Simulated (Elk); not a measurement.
# CuO (P-6m2) in Elk: reference runs

How does CuO come out in PBE? The cell is run as given and disturbed.

All numbers are computed with Elk 11.2.3 (patched build); they aren't measurements. Logs are shortened: lines on timing, memory, paths and dates and some standing lists are left out, and cuts for length are marked.

## 1. The structure

Symmetry: P-6m2, No. 187, hexagonal system. Conventional cell: a = 2.836 Å, b = 2.836 Å, c = 2.768 Å, α = 90.00°, β = 90.00°, γ = 120.00°. Around Cu (site symmetry -6m2) lie 6 O at 2.14 Å. Around O (site symmetry -6m2) lie 6 Cu at 2.14 Å.

Measurements of this composition are mostly on another form, of space group No. 15.

## 2. Single point, PBE

The input, elk.in:

```
tasks
  0
  33
  43
  53

xctype
  20

rgkmax
  10.0

gmaxvr
  20.0

lmaxapw
  10

lmaxo
  8

nrmtscf
  1.5

nxlo
  2

lorbcnd
  .true.

nempty
  8

epspot
  1e-06

epsengy
  1e-05

maxscl
  120

stype
  3

swidth
  0.001837466

tforce
  .true.

plot3d
  0 0 0
  1 0 0
  0 1 0
  0 0 1
  15 15 14

tshift
  .false.

sppath
  './'

avec
  5.35987765830 0.00000000000 0.00000000000
  -2.67993881970 4.64179021581 0.00000000000
  0.00000000000 0.00000000000 5.23097503628

atoms
  2
  'Cu.in'
  1
  0.0000000000 0.0000000000 0.0000000000   0.000 0.000 0.000
  'O.in'
  1
  0.6666666667 0.3333333333 0.5000000000   0.000 0.000 0.000

ngridk
  11 11 10
```

The input, Cu.in:

```
 'Cu'                                       : spsymb
 'copper'                                   : spname
  -29.0000                                  : spzn
   115837.2717                              : spmass
  0.371391E-06    2.1600    42.9740    500    : rminsp, rmt, rmaxsp, nrmt
  10                                        : nstsp
   1   0   1   2.00000  T                   : nsp, lsp, ksp, occsp, spcore
   2   0   1   2.00000  T
   2   1   1   2.00000  T
   2   1   2   4.00000  T
   3   0   1   2.00000  T
   3   1   1   2.00000  F
   3   1   2   4.00000  F
   3   2   2   4.00000  F
   3   2   3   6.00000  F
   4   0   1   1.00000  F
   1                                        : apword
    0.1500   0  F                           : apwe0, apwdm, apwve
   0                                        : nlx
   5                                        : nlorb
   0   2                                    : lorbl, lorbord
    0.1500   0  F                           : lorbe0, lorbdm, lorbve
    0.1500   1  F
   1   2                                    : lorbl, lorbord
    0.1500   0  F                           : lorbe0, lorbdm, lorbve
    0.1500   1  F
   2   2                                    : lorbl, lorbord
    0.1500   0  F                           : lorbe0, lorbdm, lorbve
    0.1500   1  F
   1   2                                    : lorbl, lorbord
    0.1500   0  F                           : lorbe0, lorbdm, lorbve
   -2.6152   0  T
   2   2                                    : lorbl, lorbord
    0.1500   0  F                           : lorbe0, lorbdm, lorbve
   -0.1918   0  T
```

The input, O.in:

```
 'O'                                        : spsymb
 'oxygen'                                   : spname
  -8.00000                                  : spzn
   29165.12205                              : spmass
  0.707107E-06    1.6200    30.4661    300    : rminsp, rmt, rmaxsp, nrmt
   4                                        : nstsp
   1   0   1   2.00000  T                   : nsp, lsp, ksp, occsp, spcore
   2   0   1   2.00000  F
   2   1   1   2.00000  F
   2   1   2   2.00000  F
   1                                        : apword
    0.1500   0  F                           : apwe0, apwdm, apwve
   0                                        : nlx
   3                                        : nlorb
   0   2                                    : lorbl, lorbord
    0.1500   0  F                           : lorbe0, lorbdm, lorbve
    0.1500   1  F
   1   2                                    : lorbl, lorbord
    0.1500   0  F                           : lorbe0, lorbdm, lorbve
    0.1500   1  F
   0   2                                    : lorbl, lorbord
    0.1500   0  F                           : lorbe0, lorbdm, lorbve
   -0.8727   0  T
```

Potentials or basis: APW+lo converged.

On the command line:

```console
> OMP_NUM_THREADS=4 elk
```

INFO.OUT:

```text
┌─────────────────────────┐
│ Elk code version 11.2.3 │
└─────────────────────────┘

All units are atomic (Hartree, Bohr, etc.)

┌─────────────────────────────────────────────────┐
│ Ground-state run starting from atomic densities │
└─────────────────────────────────────────────────┘

Lattice vectors :
   5.359877658       0.000000000       0.000000000
  -2.679938820       4.641790216       0.000000000
   0.000000000       0.000000000       5.230975036

Reciprocal lattice vectors :
   1.172262822      0.6768062529      -0.000000000
   0.000000000       1.353612510       0.000000000
   0.000000000      -0.000000000       1.201149932

Unit cell volume      :    130.1436651
Brillouin zone volume :    1.905972245

Muffin-tin inner radius fraction :   0.1000000000E-01

Nuclei treated as point charges

Species : 1 (Cu)
 parameters loaded from : Cu.in
 name : copper
 nuclear charge    :   -29.00000000
 electronic charge :    29.00000000
 atomic mass :    115837.2717
 muffin-tin radius :    2.160000000
 number of radial points in muffin-tin :    749
 inner part over the whole radius :   0.9902155737E-02
 number on inner part of muffin-tin    :    533
 approximate nuclear radius :   0.7406004541E-04
 number of mesh points to nuclear radius :    268
 atomic positions (lattice), magnetic fields (Cartesian) :
  1 :   0.00000000  0.00000000  0.00000000    0.00000000  0.00000000  0.00000000

Species : 2 (O)
 parameters loaded from : O.in
 name : oxygen
 nuclear charge    :   -8.000000000
 electronic charge :    8.000000000
 atomic mass :    29165.12205
 muffin-tin radius :    1.620000000
 number of radial points in muffin-tin :    449
 inner part over the whole radius :   0.9697086216E-02
 number on inner part of muffin-tin    :    311
 approximate nuclear radius :   0.5115538663E-04
 number of mesh points to nuclear radius :    141
 atomic positions (lattice), magnetic fields (Cartesian) :
  1 :   0.66666667  0.33333333  0.50000000    0.00000000  0.00000000  0.00000000

Total number of atoms per unit cell :    2
Total muffin-tin volume :    60.02211313
 ratio of muffin-tin to unit cell volume :   0.4611988843

Spin treatment :
 spin-unpolarised

Number of Bravais lattice symmetries :   24
Number of crystal symmetries         :   12
Crystal has no inversion symmetry
Complex Hermitian eigensolver will be used

k-point grid :     11    11    10
k-point offset :    0.000000000       0.000000000       0.000000000
k-point set is reduced with full crystal symmetry group
Total number of k-points :      156

Muffin-tin radius times maximum |G+k| :    10.00000000
 using average radius
Maximum |G+k| for APW functions       :    5.291005291
Maximum (1/2)|G+k|²                   :    13.99736849
Maximum |G| for potential and density :    20.00000000
Constant for pseudocharge density :   11
 order of it for each species :   18  18
 order of it for pair densities of each species (exact exchange by exxq0 0: 20) :   18  15
Radial integration step length :    1

G-vector grid sizes :     35    35    35
Number of G-vectors :    17541

Maximum angular momentum used for
 APW functions            :   10
 outer part of muffin-tin :    8
 inner part of muffin-tin :    2

Total nuclear charge    :   -37.00000000
Total core charge       :    14.00000000
Total valence charge    :    23.00000000
Total excess charge     :    0.000000000
Total electronic charge :    37.00000000

Effective Wigner radius, rₛ :   0.9434326452

Number of empty states         :     16
Total number of valence states :     28
Total number of core states    :     14

Conduction state local-orbitals added automatically
Third-order local-orbitals added for an l without core states : F
Total number of local-orbitals :    212

Exchange-correlation functional :     20     0     0
 Perdew-Burke-Ernzerhof, Phys. Rev. Lett. 77, 3865 (1996)
 gradient requirement :    1
 generalised gradient approximation (GGA)
[... 18 lines left out ...]

Energies :
 Fermi                       :     0.16716897332876
 sum of occupied eigenvalues :     -987.35932604524
 electron kinetic            :      1750.7680752040
 core electron kinetic       :      1557.2005993473
 Coulomb                     :     -3405.4409280166
 Coulomb potential           :     -2652.2292986443
 nuclear-nuclear             :     -287.77558572862
 electron-nuclear            :     -3591.4274307147
 Madelung                    :     -2079.3262786944
 xc potential                :     -85.898102604908
 exchange                    :     -73.905548734336
 correlation                 :     -1.6606729007618
 electron entropic           :    -0.13798416589463E-02
 total energy                :     -1730.2404542894

Density of states at Fermi energy :    125.1327128
 (states/Hartree/unit cell)

Estimated indirect band gap :   0.3053842684E-03
 from k-point 73 to k-point 83
Estimated direct band gap   :   0.4965832152E-02
 at k-point 85

Charges :
 core                        :    14.00000000
 valence                     :    23.00000000
 interstitial                :    2.391329028
 muffin-tins (core leakage)
  species : 1 (Cu)
   atom 1                    :    26.83576438     (  0.6537822598E-03)
  species : 2 (O)
   atom 1                    :    7.772906596     ( -0.8483473071E-06)
 total in muffin-tins        :    34.60867097
 total calculated charge     :    36.99902027
 total charge                :    37.00000000
 error                       :   0.9797318918E-03

┌─────────────────┐
│ Loop number : 2 │
└─────────────────┘

Energies :
 Fermi                       :     0.16397394148740
 sum of occupied eigenvalues :     -987.46292575312
 electron kinetic            :      1751.0237917941
 core electron kinetic       :      1557.0832770649
 Coulomb                     :     -3405.9088214924
 Coulomb potential           :     -2651.8846673274
 nuclear-nuclear             :     -287.77558572862
 electron-nuclear            :     -3592.7049604866
 Madelung                    :     -2079.9664878287
 xc potential                :     -86.602050219837
 exchange                    :     -73.940665994557
 correlation                 :     -1.6611348137038
 electron entropic           :    -0.13164563771009E-02
 total energy                :     -1730.4881469629

Density of states at Fermi energy :    119.3547060
 (states/Hartree/unit cell)

Estimated indirect band gap :   0.7482376754E-04
 from k-point 86 to k-point 85
Estimated direct band gap   :   0.5062281336E-02
 at k-point 85

Charges :
 core                        :    14.00000000
 valence                     :    23.00000000
 interstitial                :    2.384218972
 muffin-tins (core leakage)
  species : 1 (Cu)
   atom 1                    :    26.86706919     (  0.6500696679E-03)
  species : 2 (O)
   atom 1                    :    7.748711837     ( -0.8481991776E-06)
 total in muffin-tins        :    34.61578103
 total calculated charge     :    36.99902508
 total charge                :    37.00000000
 error                       :   0.9749227389E-03

RMS change in Kohn-Sham potential (target) :    1.034072086     (  0.1000000000E-05)
Absolute change in total energy (target)   :   0.2476926736     (  0.1000000000E-04)

[... 15 loops left out; their totals and residuals stand in TOTENERGY.OUT and RMSDVS.OUT ...]

┌──────────────────┐
│ Loop number : 18 │
└──────────────────┘

Energies :
 Fermi                       :     0.24048894322919
 sum of occupied eigenvalues :     -984.39601411640
 electron kinetic            :      1758.4158740960
 core electron kinetic       :      1556.9883645621
 Coulomb                     :     -3412.5196073988
 Coulomb potential           :     -2643.9880676852
 nuclear-nuclear             :     -287.77558572862
 electron-nuclear            :     -3613.6564908327
 Madelung                    :     -2090.5255735561
 xc potential                :     -98.823820527208
 exchange                    :     -74.455810773702
 correlation                 :     -1.6734533392698
 electron entropic           :    -0.87192818324946E-03
 total energy                :     -1730.2338693439

Density of states at Fermi energy :    83.83035952
 (states/Hartree/unit cell)

Estimated indirect band gap :   0.1636179769E-03
 from k-point 99 to k-point 87
Estimated direct band gap   :   0.2553110315E-01
 at k-point 116

Charges :
 core                        :    14.00000000
 valence                     :    23.00000000
 interstitial                :    2.313131489
 muffin-tins (core leakage)
  species : 1 (Cu)
   atom 1                    :    27.57463568     (  0.5930363255E-03)
  species : 2 (O)
   atom 1                    :    7.112232829     ( -0.8459172149E-06)
 total in muffin-tins        :    34.68686851
 total calculated charge     :    36.99911366
 total charge                :    37.00000000
 error                       :   0.8863441913E-03

RMS change in Kohn-Sham potential (target) :   0.1995757373E-06 (  0.1000000000E-05)
Absolute change in total energy (target)   :   0.5879034006E-05 (  0.1000000000E-04)

Convergence targets achieved

┌──────────────────┐
│ Loop number : 19 │
└──────────────────┘

Energies :
 Fermi                       :     0.24048888979093
 sum of occupied eigenvalues :     -984.39601573896
 electron kinetic            :      1758.4158735012
 core electron kinetic       :      1556.9883636575
 Coulomb                     :     -3412.5196076768
 Coulomb potential           :     -2643.9880665731
 nuclear-nuclear             :     -287.77558572862
 electron-nuclear            :     -3613.6564925590
 Madelung                    :     -2090.5255743903
 xc potential                :     -98.823822667096
 exchange                    :     -74.455810820517
 correlation                 :     -1.6734533385402
 electron entropic           :    -0.87192823067135E-03
 total energy                :     -1730.2338702629

Density of states at Fermi energy :    83.83036440
 (states/Hartree/unit cell)

Estimated indirect band gap :   0.1636211486E-03
 from k-point 99 to k-point 82
Estimated direct band gap   :   0.2553110462E-01
 at k-point 116

Charges :
 core                        :    14.00000000
 valence                     :    23.00000000
 interstitial                :    2.313131480
 muffin-tins (core leakage)
  species : 1 (Cu)
   atom 1                    :    27.57463578     (  0.5930363251E-03)
  species : 2 (O)
   atom 1                    :    7.112232740     ( -0.8459169085E-06)
 total in muffin-tins        :    34.68686852
 total calculated charge     :    36.99911366
 total charge                :    37.00000000
 error                       :   0.8863441822E-03

┌──────────────────────────────┐
│ Self-consistent loop stopped │
└──────────────────────────────┘

Warning : core states of species 1 leak from the muffin-tin :   0.5930363251E-03

Wrote STATE.OUT

Warning : forces can be off the total's slope at a low rgkmax or by a GGA

Forces :
 species :    1 (Cu)
  atom :    1
   Hellmann-Feynman          :     0.00000000   -0.00000000    0.00000000
   IBS                       :    -0.00000000    0.00000000    0.00000000
   total force               :    -0.00000000   -0.00000000    0.00000000
   total magnitude           :     0.00000000
 species :    2 (O)
  atom :    1
   Hellmann-Feynman          :    -0.00000000    0.00000000    0.00000000
   IBS                       :     0.00000000   -0.00000000    0.00000000
   total force               :     0.00000000    0.00000000    0.00000000
   total magnitude           :     0.00000000
```

It took 79 s on 4 threads of Intel Xeon 6975P-C (Granite Rapids), shared host; peak memory 0.23 GiB.

What came out:

- Free energy: -47082.0621 eV
- Band gap on the k mesh: none (metal or under the smearing width)
- Density of states at the Fermi level: 3.08 states/eV per cell

Caveat: with lmaxo under 10 this program's forces and energies of distorted or low-symmetry cells aren't converged; an odd number of electrons without spin polarisation forces a metal; a magnetic or distorted state may lie lower; the run has no spin polarisation; semilocal functionals often make such compounds metallic where correlation or magnetic order opens a gap, which also shifts bond lengths; some core charge leaks from the spheres.

(Continued in part 2 of 2.)
